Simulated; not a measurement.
Zincblende LaAs, relaxed with r2SCAN. The symmetry is F-43m (No. 216, cubic); conventional cell a = 6.800 Å, 39.31 Å³ an atom. La has 4 As at 2.94 Å; As has 4 La at 2.94 Å.

The axes x, y and z are those of this cell:
```
CELL_PARAMETERS angstrom
0.00000 3.40013 3.40013
3.40013 0.00000 3.40013
3.40013 3.40013 0.00000
ATOMIC_POSITIONS crystal
La 0.00000 0.00000 0.00000
As 0.25000 0.25000 0.25000
```

Unstrained: The PBE gap is direct at W: 1.444 eV. With r2SCAN the gap is 1.684 eV and direct, at W. The HSE06 gap is direct at W: 2.006 eV. Meshes: PBE 6×6×6, r2SCAN 6×6×6, HSE06 4×4×4. Strains are changes of length per length. After each strain the atoms were relaxed again with r2SCAN within the symmetry that the strain leaves, so tilts or polar shifts that break it weren't tested; points keep the names that they have in the unstrained zone. (Calculated; spin-unpolarised; the phase may be known or hypothetical.)

Question: Apply uniaxial -3.34 % along z, other directions held. How far does the gap move, against the unstrained cell?

Answer: HSE06: the gap goes from 2.006 to 1.885 eV (-0.121 eV).

Question: Apply isotropic +2.3 % on every length. How far does the gap move, against the unstrained cell?

Answer: PBE: the gap goes from 1.444 to 1.489 eV (+0.045 eV). r2SCAN: the gap goes from 1.684 to 1.729 eV (+0.045 eV). HSE06: the gap goes from 2.006 to 2.058 eV (+0.052 eV). The r2SCAN energy rises by 24.4 meV an atom.

Question: Estimate what uniaxial +1.03 % along x, other directions held does to the gap.

Answer: HSE06: the gap goes from 2.006 to 2.000 eV (-0.006 eV).

Spin-orbit coupling is left out.

The meshes of the hybrids are coarse, so their gaps aren't converged to the digits shown.

Timing: 11 timed runs behind this (inputs of 2 atoms) took 1 to 49 s of wall time each (median 11 s), on 2 to 4 threads of Arm Neoverse V1 (where recorded). For example: PBE single point, 1 s on 4 threads; r2SCAN single point (2 runs), 2 to 4.3 s each on 2 to 4 threads; PBE band structure, 3.4 s on 2 threads; PBE relaxation, 11 s on 2 threads; r2SCAN relaxation, 11 s on 2 threads; HSE06 single point (4 runs), 23 to 49 s each on 2 to 4 threads. This isn't a like-for-like benchmark. Some hosts were shared, so the times are rough. The program was a development build.
